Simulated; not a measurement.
**Pressure against volume in BAs**

The cell was reached from a generator's guess, though it ends in a space group that the Crystallography Open Database lists for this formula.

Method: DFT PBE, scalar-relativistic, plane waves, PAW. Settings of the last relaxation (2-atom cell): 420 eV, 10×10×10 k points, Gaussian smearing of 0.02 eV, no spin polarisation.

```
CELL_PARAMETERS angstrom
0.00000 2.40445 2.40445
2.40445 0.00000 2.40445
2.40445 2.40445 0.00000
ATOMIC_POSITIONS crystal
B 0.75000 0.75000 0.75000
As 0.50000 0.50000 0.50000
```

The cell was set to several volumes, with shape and atoms relaxed at each where symmetry leaves them free. Pressure is positive in compression, and energies count from the lowest row.

```csv
row,V (Å³/atom),P (GPa),ΔE (meV/atom),gap on mesh (eV)
1,12.233,21.86,102.4,1.07
2,12.650,15.08,54.5,1.11
3,13.067,?,?,?
4,13.484,4.30,5.5,1.17
5,13.901,0.03,0.0,1.20
6,14.318,-3.63,4.8,1.23
7,14.735,-6.76,18.4,1.26
8,15.291,-10.24,48.1,1.29
```

Question: Find B = −V·ΔP/ΔV from rows 4 and 6 and from rows 1 and 2, and from the two its slope B′ and its value B0 at zero pressure.

Answer: Rows 4 and 6 give −(13.484 + 14.318)/2 × (-3.63 − (4.30))/(14.318 − 13.484) = 132.2 GPa at a mean pressure of 0.33 GPa. Rows 1 and 2 give −(12.233 + 12.650)/2 × (15.08 − (21.86))/(12.650 − 12.233) = 202.3 GPa at a mean pressure of 18.47 GPa. So B′ = (202.3 − 132.2)/(18.47 − (0.33)) = 3.86 and B0 = 132.2 − 3.86 × (0.33) = 130.9 GPa. A third-order Birch–Murnaghan fit to all the energies gives B0 = 131.2 GPa and B′ = 4.1.

Question: Estimate the pressure and energy of row 3.

Answer: From row 5, V0 = 13.901 × (1 + (0.03)/130.9) = 13.904 Å³/atom. Murnaghan's form P = (B0/B′)·[(V0/V)^B′ − 1] gives (130.9/3.86) × [(13.904/13.067)^3.86 − 1] = 9.18 GPa; the computed pressure is 9.28 GPa, so the estimate is off by -0.10 GPa. The work of compression from row 4, with the mean of the two pressures, gives ΔE = 5.5 + (9.18 + 4.30)/2 × (13.484 − 13.067)/160.2 × 1000 = 23.0 meV/atom (1 eV/Å³ = 160.2 GPa); the computed value is 23.0 meV/atom.

Question: Fit the gap against pressure through the other rows and estimate it at the computed pressure of row 3.

Answer: Over the 7 rows the mean pressure is 2.9486 GPa and the mean gap is 1.190 eV. The sums of products of deviations are S_xx = 826.6 and S_xy = -5.558, so the slope is -5.558/826.6 = -0.006724 (r = -0.99, rms misfit 0.01 eV). At 9.28 GPa the line gives 1.190 + (-0.006724) × (9.28 − 2.9486) = 1.15 eV. The computed value is 1.14 eV, so the line is off by +0.01 eV, no more than the largest miss among the fitted rows (0.01 eV).

Kohn–Sham gaps at this level usually fall short of measured ones. All volumes keep the k mesh of the relaxed cell. A later test with randomly moved atoms came back to the same energy, though modes that don't fit the test's cell weren't probed.

Wall-clock times with 2 atoms in the input, where recorded: PBE single point (7 runs), 1.7 to 2.5 s each; PBE cell relaxation, 4.1 s. They ran on one thread of Arm Neoverse V1. Launch command: `dft run input.yaml --threads 1 --pin off --max-ram 2560MiB --backend cpu --events-out ev --progress --plain --runs-dir out`. This isn't a like-for-like benchmark. The hosts were shared with other jobs. The program was a development build.
